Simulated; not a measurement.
Two states of NiF2

```
Ni F
1.0
     4.62510    0.00000    0.00000
     0.00000    4.62510    0.00000
     0.00000    0.00000    3.04032
Ni F
2 4
Direct
  0.00000 0.00000 0.00000
  0.50000 0.50000 0.50000
  0.30400 0.30400 0.00000
  0.69600 0.69600 0.00000
  0.80400 0.19600 0.50000
  0.19600 0.80400 0.50000
```

Method: PBEsol, with U_eff = 4.14 eV on Ni d (all-electron-ortho-atomic projectors); PAW, plane waves to 420 eV, 5×5×8 Γ-centred mesh, fermi-dirac occupations (width 0.1 eV), atoms fixed.

State A: Ni1 up, Ni2 up (collinear spin). State B: Ni1 up, Ni2 down (collinear spin).

Q: Compare the two self-consistent states.

A: State B is lower by 11.1 meV an atom at zero smearing.

| state | free energy (meV/atom) | largest moment in a small sphere (μB) | net moment (μB/cell) | gap on mesh (eV) | pressure (GPa) | largest force (eV/Å) |
| --- | --- | --- | --- | --- | --- | --- |
| A | 11.1 | 1.72 | 4.00 | 3.21 | 3.7 | 0.08 |
| B | 0.0 | 1.70 | 0.00 | 3.82 | 3.2 | 0.11 |

Origin: a known structure type with other elements, at an estimated volume, so it need not be a known compound. Caveats: gaps of Fe, Co and Ni magnets come out low on these datasets; an odd or shifted mesh can miss the band edges, so this level's true gap may be smaller.

Time and hardware: of two timed runs behind this (inputs of 6 atoms), the shorter took 39 s of wall time and the longer 50 s, on one thread (processor not recorded). The program was a development build.
